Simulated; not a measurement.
# Te on Sc(0001): change of the work function, part 2 of 6

How does Te on the hcp site change the work function of Sc(0001) as the layer fills?

Plane-wave DFT, PBE, built-in PAW (the session's first sound run).

So far, work function, upper face (eV): step 2 (the clean slab) 3.59.

### 3. The covered slab, k-mesh 4×4×1, coverage 0.111 ML

System of this step: Te/Sc(0001). The cell holds 37 atoms: 36 Sc and 1 Te. Cell: a = 9.930 Å, b = 9.930 Å, c = 28.375 Å, α = 90.0°, β = 90.0°, γ = 60.0°. Vacuum lies along c.

The clean slab as it ended is repeated in the plane and the adsorbate is set on one face; the cell's size fixes the coverage, and the k-mesh shrinks with it to keep the sampling density about even. Adsorbate and upper layers relax, since the dipole depends on the height.

Input file input.yaml:

```yaml
crystal:
  lattice:
    - [9.93, 0.0, 0.0]
    - [4.965, 8.5996322595, 0.0]
    - [0.0, 0.0, 28.374583645]
  atoms:
    - { symbol: Sc, position: [0.2222222222, 0.2222222222, 0.3171852709] }
    - { symbol: Sc, position: [0.0, 0.0, 0.4101582651] }
    - { symbol: Sc, position: [0.2222222222, 0.2222222222, 0.5024622223] }
    - { symbol: Sc, position: [0.0, 0.0, 0.5908673128] }
    - { symbol: Sc, position: [0.2222222222, 0.5555555556, 0.3171852709] }
    - { symbol: Sc, position: [0.0, 0.3333333333, 0.4101582651] }
    - { symbol: Sc, position: [0.2222222222, 0.5555555556, 0.5024622223] }
    - { symbol: Sc, position: [0.0, 0.3333333333, 0.5908673128] }
    - { symbol: Sc, position: [0.2222222222, 0.8888888889, 0.3171852709] }
    - { symbol: Sc, position: [0.0, 0.6666666667, 0.4101582651] }
    - { symbol: Sc, position: [0.2222222222, 0.8888888889, 0.5024622223] }
    - { symbol: Sc, position: [0.0, 0.6666666667, 0.5908673128] }
    - { symbol: Sc, position: [0.5555555556, 0.2222222222, 0.3171852709] }
    - { symbol: Sc, position: [0.3333333333, 0.0, 0.4101582651] }
    - { symbol: Sc, position: [0.5555555556, 0.2222222222, 0.5024622223] }
    - { symbol: Sc, position: [0.3333333333, 0.0, 0.5908673128] }
    - { symbol: Sc, position: [0.5555555556, 0.5555555556, 0.3171852709] }
    - { symbol: Sc, position: [0.3333333333, 0.3333333333, 0.4101582651] }
    - { symbol: Sc, position: [0.5555555556, 0.5555555556, 0.5024622223] }
    - { symbol: Sc, position: [0.3333333333, 0.3333333333, 0.5908673128] }
    - { symbol: Sc, position: [0.5555555556, 0.8888888889, 0.3171852709] }
    - { symbol: Sc, position: [0.3333333333, 0.6666666667, 0.4101582651] }
    - { symbol: Sc, position: [0.5555555556, 0.8888888889, 0.5024622223] }
    - { symbol: Sc, position: [0.3333333333, 0.6666666667, 0.5908673128] }
    - { symbol: Sc, position: [0.8888888889, 0.2222222222, 0.3171852709] }
    - { symbol: Sc, position: [0.6666666667, 0.0, 0.4101582651] }
    - { symbol: Sc, position: [0.8888888889, 0.2222222222, 0.5024622223] }
    - { symbol: Sc, position: [0.6666666667, 0.0, 0.5908673128] }
    - { symbol: Sc, position: [0.8888888889, 0.5555555556, 0.3171852709] }
    - { symbol: Sc, position: [0.6666666667, 0.3333333333, 0.4101582651] }
    - { symbol: Sc, position: [0.8888888889, 0.5555555556, 0.5024622223] }
    - { symbol: Sc, position: [0.6666666667, 0.3333333333, 0.5908673128] }
    - { symbol: Sc, position: [0.8888888889, 0.8888888889, 0.3171852709] }
    - { symbol: Sc, position: [0.6666666667, 0.6666666667, 0.4101582651] }
    - { symbol: Sc, position: [0.8888888889, 0.8888888889, 0.5024622223] }
    - { symbol: Sc, position: [0.6666666667, 0.6666666667, 0.5908673128] }
    - { symbol: Te, position: [0.2222222222, 0.2222222222, 0.6828147291] }
kpoints:
  mp_grid: { grid: [4, 4, 1] }
hamiltonian:
  xc: pbe
scf:
  occupations: { method: fermi_dirac, width: 0.1 }
  convergence: { dr2_threshold: 1.0e-08 }
efield:
  axis: 3
  dipole_correction: true
  ramp_position: 0.97
  ramp_width: 0.06
relax:
  f_tol: 0.02
  max_steps: 60
  constraints:
    - { sites: [0, 1, 4, 5, 8, 9, 12, 13, 16, 17, 20, 21, 24, 25, 28, 29, 32, 33] }
output:
  bader: true
  write_potential: true
  write_density: true
  volumetric_format: npy
```

Launch:

```console
> dft run input.yaml --threads 4 --pin off --max-ram 12288MiB --backend cpu --events-out ev --progress --plain --runs-dir out
```

Numbers of over 12 decimals in the logs are rounded to 6 here.

The log of the run:

```text
[...]
Crystal: 37 atoms, lattice volume = 2423.029 Å³
Basis set: ecut = 420 eV, 47459 PW (Γ), exchange–correlation on 144×144×384 points (8 copies of the dense FFT grid, shifted against one another)
Bands: 248, of which v1, the nominal top of the filled ones, is band 206 counted from 1 (205 counted from 0)
Symmetry: 6 space group operations
[...]
k-points: 4 of 16 (time reversal used)
[...]
SCF iter   1: F=—  HF=-83859.398825 eV  |F-HF|=—  |Δ(HF+E_count)|=         —  Δρ=3.01e-3  dr2=2.39e0  ethr=1.77e-3  p=-0.217 e·Å  D=-1.62e-2 V/Å  ΔV_dip=0.46 eV  dr2_dipole=4.02e-1  V_vac-E_F(+/−)=3.99/3.53 eV  ⟨swp⟩=13.0  Hψ=5847  notcnv=0
[...]
SCF iter  11: F=-83859.333518 eV  HF=-83859.333518 eV  |F-HF|=1.72e-9  |Δ(HF+E_count)|=   1.95e-8  Δρ=1.96e-7  dr2=2.61e-9  ethr=2.43e-12  p=-0.251 e·Å  D=-1.87e-2 V/Å  ΔV_dip=0.53 eV  dr2_dipole=7.78e-11  V_vac-E_F(+/−)=4.18/3.65 eV  ⟨swp⟩=9.5  Hψ=5848  notcnv=0
SCF 1 converged in 11 iterations: F = -83859.333518 eV  dr2 = 2.61e-9
[...]
relax step   1: F+E_penalty+E_count = -83859.33351811 eV  Δ(F+E_penalty+E_count) = +0.000e0 eV  max|allowed force component| = 1.944e0 eV/Å  Δτ_max = 0.0000 Å  (11 SCF iters, accepted)
[...]
SCF iter  10: F=-83859.737296 eV  HF=-83859.737296 eV  |F-HF|=5.09e-9  |Δ(HF+E_count)|=   4.22e-8  Δρ=2.20e-7  dr2=3.11e-9  ethr=2.43e-12  p=-0.173 e·Å  D=-1.29e-2 V/Å  ΔV_dip=0.37 eV  dr2_dipole=8.79e-12  V_vac-E_F(+/−)=4.01/3.65 eV  ⟨swp⟩=20.0  Hψ=9760  notcnv=0
SCF 2 converged in 10 iterations: F = -83859.737296 eV  dr2 = 3.11e-9
relax step   2: F+E_penalty+E_count = -83859.73729568 eV  Δ(F+E_penalty+E_count) = -4.038e-1 eV  max|allowed force component| = 1.018e0 eV/Å  Δτ_max = 0.1949 Å  (10 SCF iters, accepted)
SCF iter   1: F=—  HF=-83859.849621 eV  |F-HF|=—  |Δ(HF+E_count)|=         —  Δρ=1.71e-3  dr2=4.16e-1  ethr=7.23e-4  p=-0.173 e·Å  D=-1.29e-2 V/Å  ΔV_dip=0.37 eV  dr2_dipole=3.44e-2  V_vac-E_F(+/−)=4.02/3.65 eV  ⟨swp⟩=4.0  Hψ=1680  notcnv=0
[...]
SCF iter  10: F=-83859.816612 eV  HF=-83859.816612 eV  |F-HF|=6.94e-9  |Δ(HF+E_count)|=   3.18e-8  Δρ=2.00e-7  dr2=2.68e-9  ethr=2.43e-12  p=-0.114 e·Å  D=-8.52e-3 V/Å  ΔV_dip=0.24 eV  dr2_dipole=1.82e-11  V_vac-E_F(+/−)=3.89/3.65 eV  ⟨swp⟩=11.2  Hψ=8186  notcnv=0
SCF 3 converged in 10 iterations: F = -83859.816612 eV  dr2 = 2.68e-9
relax step   3: F+E_penalty+E_count = -83859.81661225 eV  Δ(F+E_penalty+E_count) = -7.932e-2 eV  max|allowed force component| = 4.102e-1 eV/Å  Δτ_max = 0.1948 Å  (10 SCF iters, accepted)
[...]
relax step   4: F+E_penalty+E_count = -83859.83117231 eV  Δ(F+E_penalty+E_count) = -1.456e-2 eV  max|allowed force component| = 8.372e-2 eV/Å  Δτ_max = 0.0557 Å  (10 SCF iters, accepted)
SCF iter   1: F=—  HF=-83859.834349 eV  |F-HF|=—  |Δ(HF+E_count)|=         —  Δρ=4.56e-4  dr2=5.24e-2  ethr=1.28e-4  p=-0.125 e·Å  D=-9.35e-3 V/Å  ΔV_dip=0.27 eV  dr2_dipole=6.22e-4  V_vac-E_F(+/−)=3.91/3.64 eV  ⟨swp⟩=2.0  Hψ=1530  notcnv=0
[...]
SCF iter   9: F=-83859.832588 eV  HF=-83859.832588 eV  |F-HF|=5.75e-9  |Δ(HF+E_count)|=   2.21e-8  Δρ=1.61e-7  dr2=1.37e-9  ethr=2.43e-12  p=-0.123 e·Å  D=-9.22e-3 V/Å  ΔV_dip=0.26 eV  dr2_dipole=5.47e-12  V_vac-E_F(+/−)=3.91/3.65 eV  ⟨swp⟩=10.5  Hψ=7094  notcnv=0
SCF 5 converged in 9 iterations: F = -83859.832588 eV  dr2 = 1.37e-9
relax step   5: F+E_penalty+E_count = -83859.83258783 eV  Δ(F+E_penalty+E_count) = -1.416e-3 eV  max|allowed force component| = 4.438e-3 eV/Å  Δτ_max = 0.0166 Å  (9 SCF iters, accepted)
NSCF: frozen V_eff on 4 k-points
the band table was solved once a step of the walk had ended and its energy, with any forces and stress, was formed, with the checks that follow a solve (3424 applications of the Hamiltonian). They found nothing against the state; the energy, forces and stress were not computed again (output.eigenvalues in the input reference)
[...]
SCF converged after 9 iterations
Free energy (F): -83859.832588 eV
[...]
Internal energy: -83857.080022 eV  (E = F + TS)
E sigma→0 (E₀):  -83858.456305 eV
Entropy (-TS):   -2.752566 eV (-74.394 meV/atom)
Fermi energy:    1.313865 eV
Dipole field:    D = -0.009215 V/Å  (p = -0.123390 e·Å, saw-weighted, corrected)
Work function:   Φ+ = 3.9091 eV   Φ− = 3.6476 eV
[...]
--- Forces (eV/Å), atoms counted from 1 ---
  atom   1  Sc     0.00000000    -0.00000000     0.25535798
  atom   2  Sc     0.00497998     0.00287519    -0.22541768
  atom   3  Sc    -0.00000000     0.00000000     0.00044993
  atom   4  Sc    -0.00217472    -0.00125557    -0.00052476
  atom   5  Sc    -0.00214633    -0.00076883     0.24253963
  atom   6  Sc    -0.01741352     0.01005370    -0.27357651
  atom   7  Sc     0.00322948     0.00266209     0.00215838
  atom   8  Sc    -0.00384369     0.00221916    -0.00230546
  atom   9  Sc    -0.00040734     0.00224319     0.24253963
  atom  10  Sc    -0.00000000    -0.00575039    -0.22541768
  atom  11  Sc    -0.00069070    -0.00412786     0.00215838
  atom  12  Sc     0.00000000     0.00251115    -0.00052476
  atom  13  Sc    -0.00173899    -0.00147436     0.24253963
  atom  14  Sc    -0.00000000    -0.02010741    -0.27357651
  atom  15  Sc     0.00392018     0.00146576     0.00215838
  atom  16  Sc    -0.00000000    -0.00443831    -0.00230546
  atom  17  Sc     0.00000000    -0.00000000     0.24523703
  atom  18  Sc     0.01741352     0.01005370    -0.27357651
  atom  19  Sc    -0.00000000    -0.00000000     0.00227476
  atom  20  Sc     0.00384369     0.00221916    -0.00230546
  atom  21  Sc     0.00040734     0.00224319     0.24253963
  atom  22  Sc    -0.01384209     0.00799174    -0.23253487
  atom  23  Sc     0.00069070    -0.00412786     0.00215838
  atom  24  Sc     0.00122115    -0.00070503    -0.00422911
  atom  25  Sc     0.00173899    -0.00147436     0.24253963
  atom  26  Sc    -0.00497998     0.00287519    -0.22541768
  atom  27  Sc    -0.00392018     0.00146576     0.00215838
  atom  28  Sc     0.00217472    -0.00125557    -0.00052476
  atom  29  Sc     0.00214633    -0.00076883     0.24253963
  atom  30  Sc    -0.00000000    -0.01598347    -0.23253487
  atom  31  Sc    -0.00322948     0.00266209     0.00215838
  atom  32  Sc    -0.00000000     0.00141006    -0.00422911
  atom  33  Sc     0.00000000    -0.00000000     0.23958327
  atom  34  Sc     0.01384209     0.00799174    -0.23253487
  atom  35  Sc     0.00000000    -0.00000000     0.00295806
  atom  36  Sc    -0.00122115    -0.00070503    -0.00422911
  atom  37  Te     0.00000000    -0.00000000     0.00173992
  max |Σ_I F_I| component: 2.39e-5 eV/Å
--- Band table (eV) ---
  k-point 0: bands = [... 202 lower, 1.2271, 1.2350, 1.2915, 1.2915, 1.3008, 1.3750, 1.3761, 1.3761, ... 38 higher]
  k-point 1: bands = [... 202 lower, 1.2172, 1.2726, 1.2841, 1.2846, 1.3241, 1.3401, 1.3503, 1.3918, ... 38 higher]
  k-point 2: bands = [... 202 lower, 1.2634, 1.2645, 1.2714, 1.2729, 1.2972, 1.3477, 1.3650, 1.3674, ... 38 higher]
  k-point 3: bands = [... 202 lower, 1.2251, 1.2372, 1.2678, 1.2739, 1.3124, 1.3177, 1.3335, 1.3904, ... 38 higher]
--- Relaxed structure (5 steps of the walk, 5 accepted, 0 SCFs on fresh bases) ---
  F+E_penalty+E_count = -83859.83258783 eV   max|allowed force component| = 4.438e-3 eV/Å
  atoms:
    - { symbol: Sc, position: [0.222222, 0.222222, 0.317185] }
[...]
- { symbol: Sc, position: [0.222222, 0.222222, 0.500802] }
    - { symbol: Sc, position: [-0.00174644, -0.00174644, 0.591075] }
    - { symbol: Sc, position: [0.222222, 0.555556, 0.317185] }
    - { symbol: Sc, position: [2.2222196305321518e-11, 0.333333, 0.4101582651] }
    - { symbol: Sc, position: [0.221782, 0.555993, 0.502784] }
    - { symbol: Sc, position: [0.0042349, 0.331216, 0.591428] }
    - { symbol: Sc, position: [0.222222, 0.888889, 0.317185] }
    - { symbol: Sc, position: [-1.1111056519297335e-11, 0.666667, 0.4101582651] }
    - { symbol: Sc, position: [0.221782, 0.888892, 0.502784] }
    - { symbol: Sc, position: [-0.00174644, 0.670160, 0.591075] }
    - { symbol: Sc, position: [0.555556, 0.222222, 0.317185] }
    - { symbol: Sc, position: [0.333333, 2.222221030813444e-11, 0.4101582651] }
    - { symbol: Sc, position: [0.555993, 0.221782, 0.502784] }
    - { symbol: Sc, position: [0.331216, 0.0042349, 0.591428] }
    - { symbol: Sc, position: [0.555556, 0.555556, 0.317185] }
    - { symbol: Sc, position: [0.333333, 0.333333, 0.4101582651] }
    - { symbol: Sc, position: [0.555556, 0.555556, 0.502246] }
    - { symbol: Sc, position: [0.331216, 0.331216, 0.591428] }
    - { symbol: Sc, position: [0.555556, 0.888889, 0.317185] }
    - { symbol: Sc, position: [0.333333, 0.666667, 0.4101582651] }
    - { symbol: Sc, position: [0.555993, 0.888892, 0.502784] }
    - { symbol: Sc, position: [0.334359, 0.666154, 0.590060] }
    - { symbol: Sc, position: [0.888889, 0.222222, 0.317185] }
    - { symbol: Sc, position: [0.666667, -1.111112578321126e-11, 0.4101582651] }
    - { symbol: Sc, position: [0.888892, 0.221782, 0.502784] }
    - { symbol: Sc, position: [0.670160, -0.00174644, 0.591075] }
    - { symbol: Sc, position: [0.888889, 0.555556, 0.317185] }
    - { symbol: Sc, position: [0.666667, 0.333333, 0.4101582651] }
    - { symbol: Sc, position: [0.888892, 0.555993, 0.502784] }
    - { symbol: Sc, position: [0.666154, 0.334359, 0.590060] }
    - { symbol: Sc, position: [0.888889, 0.888889, 0.317185] }
    - { symbol: Sc, position: [0.666667, 0.666667, 0.4101582651] }
    - { symbol: Sc, position: [0.888889, 0.888889, 0.502476] }
    - { symbol: Sc, position: [0.666154, 0.666154, 0.590060] }
    - { symbol: Te, position: [0.222222, 0.222222, 0.669330] }
--- Bader charges: 37 sites ---
  site symbol  charge [e]  shift [e] shared [e]
     0     Sc     -0.1159     0.0000    -0.1592
     1     Sc      0.2880     0.0000     0.1207
     2     Sc      0.2507     0.0000     0.0685
     3     Sc     -0.0149     0.0000    -0.0798
     4     Sc     -0.0946     0.0000    -0.1375
     5     Sc      0.2931     0.0000     0.1112
     6     Sc      0.4215     0.0000     0.1526
     7     Sc      0.3970     0.0000     0.3037
     8     Sc     -0.0946     0.0000    -0.1375
     9     Sc      0.2880     0.0000     0.1207
    10     Sc      0.4215     0.0000     0.1526
    11     Sc     -0.0149     0.0000    -0.0798
    12     Sc     -0.0946     0.0000    -0.1376
    13     Sc      0.2931     0.0000     0.1112
    14     Sc      0.4215     0.0000     0.1526
    15     Sc      0.3970     0.0000     0.3037
    16     Sc     -0.0933     0.0000    -0.1399
    17     Sc      0.2931     0.0000     0.1112
    18     Sc      0.4504     0.0000     0.1798
    19     Sc      0.3970     0.0000     0.3037
    20     Sc     -0.0946     0.0000    -0.1375
    21     Sc      0.2715     0.0000     0.0967
    22     Sc      0.4215     0.0000     0.1526
    23     Sc     -0.0524     0.0000    -0.1540
    24     Sc     -0.0946     0.0000    -0.1375
    25     Sc      0.2880     0.0000     0.1207
    26     Sc      0.4215     0.0000     0.1526
    27     Sc     -0.0149     0.0000    -0.0798
    28     Sc     -0.0946     0.0000    -0.1375
    29     Sc      0.2715     0.0000     0.0967
    30     Sc      0.4215     0.0000     0.1526
    31     Sc     -0.0524     0.0000    -0.1540
    32     Sc     -0.1163     0.0000    -0.1595
    33     Sc      0.2715     0.0000     0.0967
    34     Sc      0.4570     0.0000     0.1543
    35     Sc     -0.0524     0.0000    -0.1540
    36     Te     -1.2284     0.0001    -1.2299
  maxima off the nuclei: 29, with 5.1122 electrons
  on the straight line to a nucleus their density falls by 1.4e-5 to 5.4e-3 of itself; PAW files or a low cutoff
  can make one that falls by little (a run on other files and one at a higher cutoff tell): if they did, read the shared
  charge, to which what the maxima have on the atom's side is counted
  estimated error of the sums over rays = 8.6e-4 e
```

Elapsed: 14 min, on 4 threads of Arm Neoverse V1, shared host; peak memory 9.8 GiB.

The steps of the relaxation:

| step | energy less that of the first step (eV) | largest force component (eV/Å) |
| --- | --- | --- |
| 1 | 0.0000 | 1.9437 |
| 2 | -0.4038 | 1.0181 |
| 3 | -0.4831 | 0.4102 |
| 4 | -0.4977 | 0.0837 |
| 5 | -0.4991 | 0.0044 |

Forces are held to the 6 operations that the run works with; a distortion that breaks them can't arise in this run.

The atoms that moved most (Å):

| atom | dx | dy | dz | length |
| --- | --- | --- | --- | --- |
| Te37 | 0.000 | 0.000 | -0.383 | 0.383 |
| Sc3 | 0.000 | 0.000 | -0.047 | 0.047 |
| Sc16 | 0.000 | 0.036 | 0.016 | 0.040 |
| Sc20 | -0.032 | -0.018 | 0.016 | 0.040 |
| Sc8 | 0.032 | -0.018 | 0.016 | 0.040 |
| Sc28 | 0.026 | -0.015 | 0.006 | 0.031 |
| Sc4 | -0.026 | -0.015 | 0.006 | 0.031 |
| Sc12 | 0.000 | 0.030 | 0.006 | 0.031 |

Final coordinates:

```cif
data_structure
_symmetry_space_group_name_H-M 'P 1'
_symmetry_Int_Tables_number 1
_cell_length_a 9.9300
_cell_length_b 9.9300
_cell_length_c 28.3746
_cell_angle_alpha 90.000
_cell_angle_beta 90.000
_cell_angle_gamma 60.000
_cell_volume 2423.03
loop_
_atom_site_label
_atom_site_type_symbol
_atom_site_fract_x
_atom_site_fract_y
_atom_site_fract_z
_atom_site_occupancy
Sc1 Sc 0.22222 0.22222 0.31719 1
Sc2 Sc 0.00000 0.00000 0.41016 1
Sc3 Sc 0.22222 0.22222 0.50080 1
Sc4 Sc 0.99825 0.99825 0.59107 1
Sc5 Sc 0.22222 0.55556 0.31719 1
Sc6 Sc 0.00000 0.33333 0.41016 1
Sc7 Sc 0.22178 0.55599 0.50278 1
Sc8 Sc 0.00423 0.33122 0.59143 1
Sc9 Sc 0.22222 0.88889 0.31719 1
Sc10 Sc 0.00000 0.66667 0.41016 1
Sc11 Sc 0.22178 0.88889 0.50278 1
Sc12 Sc 0.99825 0.67016 0.59107 1
Sc13 Sc 0.55556 0.22222 0.31719 1
Sc14 Sc 0.33333 0.00000 0.41016 1
Sc15 Sc 0.55599 0.22178 0.50278 1
Sc16 Sc 0.33122 0.00423 0.59143 1
Sc17 Sc 0.55556 0.55556 0.31719 1
Sc18 Sc 0.33333 0.33333 0.41016 1
Sc19 Sc 0.55556 0.55556 0.50225 1
Sc20 Sc 0.33122 0.33122 0.59143 1
Sc21 Sc 0.55556 0.88889 0.31719 1
Sc22 Sc 0.33333 0.66667 0.41016 1
Sc23 Sc 0.55599 0.88889 0.50278 1
Sc24 Sc 0.33436 0.66615 0.59006 1
Sc25 Sc 0.88889 0.22222 0.31719 1
Sc26 Sc 0.66667 0.00000 0.41016 1
Sc27 Sc 0.88889 0.22178 0.50278 1
Sc28 Sc 0.67016 0.99825 0.59107 1
Sc29 Sc 0.88889 0.55556 0.31719 1
Sc30 Sc 0.66667 0.33333 0.41016 1
Sc31 Sc 0.88889 0.55599 0.50278 1
Sc32 Sc 0.66615 0.33436 0.59006 1
Sc33 Sc 0.88889 0.88889 0.31719 1
Sc34 Sc 0.66667 0.66667 0.41016 1
Sc35 Sc 0.88889 0.88889 0.50248 1
Sc36 Sc 0.66615 0.66615 0.59006 1
Te37 Te 0.22222 0.22222 0.66933 1
```

Numbers from this step:

* energy at zero smearing: -83858.4563 eV
* work function, upper face: 3.909 eV
* work function, lower face: 3.648 eV
* dipole along the normal: -0.1234 e·Å
* step between the vacuum levels: 0.2615 eV

Running mean over 2.638 Å of the planar mean; the ramp of the sawtooth is left out. Electron's electrostatic potential energy less the Fermi level against z:

| z (Å) | electron's electrostatic potential energy less the Fermi level (eV) |
| --- | --- |
| 4 | 3.64 |
| 5 | 3.61 |
| 6 | 3.39 |
| 7 | 1.89 |
| 8 | -3.48 |
| 9 | -5.55 |
| 10 | -5.26 |
| 11 | -5.16 |
| 12 | -5.24 |
| 13 | -5.33 |
| 14 | -5.20 |
| 15 | -5.58 |
| 16 | -5.76 |
| 17 | -5.58 |
| 18 | -2.44 |
| 19 | 2.01 |
| 20 | 3.27 |
| 21 | 3.72 |
| 22 | 3.90 |
| 23 | 3.91 |
| 24 | 3.91 |
| 25 | 3.91 |

The relaxation took 5 steps and lowered the energy by 0.50 eV; the largest force on the free atoms ends at 0.0044 eV/Å.

The covered face has 3.91 eV, +0.32 eV against the clean one; the bare back face has moved by +0.00 eV, a measure of how thin the slab is.

[end of part 2 of 6]

[Logs are printed without paths, hosts, clocks, repeated set-up lines and the standing remarks that a program may print on its own settings, such as how far it seeks lower states.]

[Hosts, paths, dates, database ids (printed as entryN), source tags and the programs' standing remarks are cut or masked in the printed files.]

[Maps of the electrostatic potential energy from the program leave out the sawtooth potential of an applied field or a dipole correction, so their vacuum need not be flat; planar profiles and work functions include it.]
